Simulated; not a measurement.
Level of theory: DFT PBE, scalar-relativistic, plane waves, PAW, and for the lanthanide a 4f-in-core norm-conserving potential. All cells share a 770 eV cutoff and Γ-centred k meshes spaced at most about 0.3 Å⁻¹ (about 0.25 or finer for metals, 2π included). No spin polarisation.

All energies are static (0 K, no zero-point motion).

Question: Order these relaxed structures of Er₄Se by energy, lowest first, with the energy over the lowest of them.
A.

```
Er Se
1.0
     3.10138    1.79058    5.89756
    -3.10138    1.79058    5.89756
     0.00000   -3.58117    5.89756
Er Se
4 1
Direct
  0.50000 0.50000 0.00000
  0.00000 0.50000 0.50000
  0.50000 0.00000 0.50000
  0.50000 0.50000 0.50000
  0.00000 0.00000 0.00000
```

B.

```
Er Se
1.0
    -3.35884    3.35884    3.35884
     3.35884   -3.35884    3.35884
     3.35884    3.35884   -3.35884
Er Se
4 1
Direct
  0.50000 0.50000 0.50000
  0.50000 0.00000 0.00000
  0.00000 0.00000 0.50000
  0.00000 0.50000 0.00000
  0.00000 0.00000 0.00000
```

Answer: B (0 meV/atom), A (513 meV/atom). Forms: B Im-3m; A R-3m. Counting Er atoms around Se (those within 1.25 times the shortest such distance or 1.15 times the sum of covalent radii, 1.27 where that leaves under three): B has Se 8; A has Se 6. Both come from invented guesses. The lowest form computed isn't among them: it has space group P4/mmm (No. 123), 29.0 Å³/atom and lies 0.31 eV/atom below the best shown.

Cells relaxed within their symmetry can be saddle points. Some types were kept out of the candidates beforehand, so the set may lack a known form.

The lanthanide is trivalent by construction, without f bands, f moments or other valences.
